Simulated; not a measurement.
Level of theory: DFT PBE, scalar-relativistic, plane waves, PAW. All cells share a 420 eV cutoff and Γ-centred k meshes spaced at most about 0.3 Å⁻¹ (about 0.25 or finer for metals, 2π included). No spin polarisation.

Each guess is relaxed in cell and atoms at zero pressure, on a coarse mesh first where it starts far from rest and then on a converged one. The steps can't lower the symmetry of the start, but it can rise. Energies are static (0 K, no zero-point motion).

Two unrelaxed guesses for Hf4Te:

A.

```cif
data_structure
_symmetry_space_group_name_H-M 'Fd-3m:1'
_symmetry_Int_Tables_number 227
_cell_length_a 10.6462
_cell_length_b 10.6462
_cell_length_c 10.6462
_cell_angle_alpha 90.000
_cell_angle_beta 90.000
_cell_angle_gamma 90.000
_cell_volume 1206.66
loop_
_atom_site_label
_atom_site_type_symbol
_atom_site_symmetry_multiplicity
_atom_site_Wyckoff_symbol
_atom_site_fract_x
_atom_site_fract_y
_atom_site_fract_z
_atom_site_occupancy
Hf1 Hf 32 e 0.37613 0.87613 0.37613 1
Te1 Te 8 b 0.00000 0.00000 0.50000 1
```

B.

```cif
data_structure
_symmetry_space_group_name_H-M 'P6/mmm'
_symmetry_Int_Tables_number 191
_cell_length_a 4.2314
_cell_length_b 4.2314
_cell_length_c 7.5642
_cell_angle_alpha 90.000
_cell_angle_beta 90.000
_cell_angle_gamma 120.000
_cell_volume 117.29
loop_
_atom_site_label
_atom_site_type_symbol
_atom_site_symmetry_multiplicity
_atom_site_Wyckoff_symbol
_atom_site_fract_x
_atom_site_fract_y
_atom_site_fract_z
_atom_site_occupancy
Hf1 Hf 2 d 0.33333 0.66667 0.50000 1
Hf2 Hf 2 e 0.00000 0.00000 0.67433 1
Te1 Te 1 a 0.00000 0.00000 0.00000 1
```

Question: Which guess leads to the lower structure, and by how much?

Answer: B ends lower, by 106 meV/atom. A: Fd-3m at 30.2 Å³/atom → Fd-3m at 28.2 Å³/atom; B: P6/mmm at 23.5 Å³/atom → P6/mmm at 33.9 Å³/atom. Counting Hf atoms around Te (those within 1.25 times the shortest such distance or 1.15 times the sum of covalent radii, 1.27 where that leaves under three), the end of A has Te 4 and the end of B has Te 2. End of A. Conventional cell: a = 10.404 Å. Hf is surrounded by 1 Te at 2.69 Å, 3 Hf at 2.96 Å and 6 Hf at 3.71 Å; Te has 4 Hf at 2.69 Å. End of B. Conventional cell: a = 4.802 Å, c = 8.492 Å. Hf on a site of symmetry -6m2 is surrounded by 3 Hf at 2.77 Å and 6 Hf at 3.16 Å; around Hf on a site of symmetry 6mm lie 1 Te at 2.73 Å and 7 Hf at 3.04–3.16 Å; Te is surrounded by 2 Hf at 2.73 Å.

Ends held by symmetry can be saddle points. Neither end is the lowest form computed: that has space group P4/nmm (No. 129) and lies 0.71 eV/atom below the better end. Even the lowest of the cells shown lies +0.48 eV/atom against the elements. Spin–orbit coupling, which can matter for Hf and Te, is left out. Some structure types and database cells were kept out of the candidates from the start, so a known form may be missing.
